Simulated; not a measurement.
All numbers below come from DFT PBE, scalar-relativistic, plane waves, PAW. All cells share a 420 eV cutoff and Γ-centred k meshes spaced at most about 0.3 Å⁻¹ (about 0.25 or finer for metals, 2π included). No spin polarisation.

The zero of energy is the elements' standard structures at the same level; no fitted shifts are applied. The references include grey tin.

These are static total energies at zero pressure. Larger cells and other orderings weren't all tried, so the list isn't exhaustive. Weakly bound directions are ill-defined at this level, which has no dispersion term. Spin–orbit coupling, which can matter for Pb, is left out. Kohn–Sham gaps at this level usually fall short of measured ones. The missing spin–orbit coupling can work the other way here. The reference form of S is held partly by dispersion forces, which this level lacks.

A search for Sn3PbS4 gave 4 distinct relaxed structures. Coordination counts S atoms around Pb and Sn (those within 1.25 times the shortest such distance or 1.15 times the sum of covalent radii; the shortest distance is added where it is long for a bond). Cells relaxed within their symmetry can be saddle points.

**Question.** What is the best candidate for Sn3PbS4?

**Answer.** The one with space group Cm (No. 8), reached from: a relaxed cell, shaken at random and relaxed again. It has a = 12.451 Å, b = 8.283 Å, c = 4.201 Å, β = 107.1°, 25.9 Å³/atom, a gap of 0.65 eV on the mesh. Sn on a site of symmetry 1 has 3 S at 2.59–2.78 Å and 2 S at 3.15–3.19 Å; Sn on a site of symmetry m has 1 S at 2.62 Å and 4 S at 2.87–3.00 Å; around Pb lie 1 S at 2.74 Å and 4 S at 2.97–3.03 Å; S on a site of symmetry 1 has 1 Sn at 2.59 Å, 2 Sn at 2.87–3.00 Å and 2 Pb at 2.97–3.03 Å; 2 more sites not described. Its energy over the elements is −0.461 eV/atom. It lies below the elements, which doesn't yet make it stable against other compounds or structures. An observed structure of this formula, if there is one, may be missing.

```
Sn Pb S
1.0
     6.22529   -4.14164    0.00000
     6.22529    4.14164    0.00000
    -1.23206    0.00000    4.01630
Sn Pb S
3 1 4
Direct
  0.98971 0.49687 0.06089
  0.00410 0.00410 0.39086
  0.49687 0.98971 0.06089
  0.49544 0.49544 0.39323
  0.27164 0.78161 0.93138
  0.22415 0.22415 0.61412
  0.72538 0.72538 0.61483
  0.78161 0.27164 0.93138
```

**Question.** How much higher is the Pm-3m structure with 25.6 Å³/atom and coordination Sn 6 from 2.9 Å, Pb 6 (reached from: Sn and Pb ordered on rock salt sites)?

**Answer.** 19 meV/atom. It has no gap on its mesh.

**Question.** How much higher is the Cmmm structure with 25.6 Å³/atom and coordination Sn 6 from 2.9 Å, Pb 6 from 3.0 Å (reached from: Sn and Pb ordered on rock salt sites)?

**Answer.** 18 meV/atom. Its gap on the mesh is 0.08 eV.
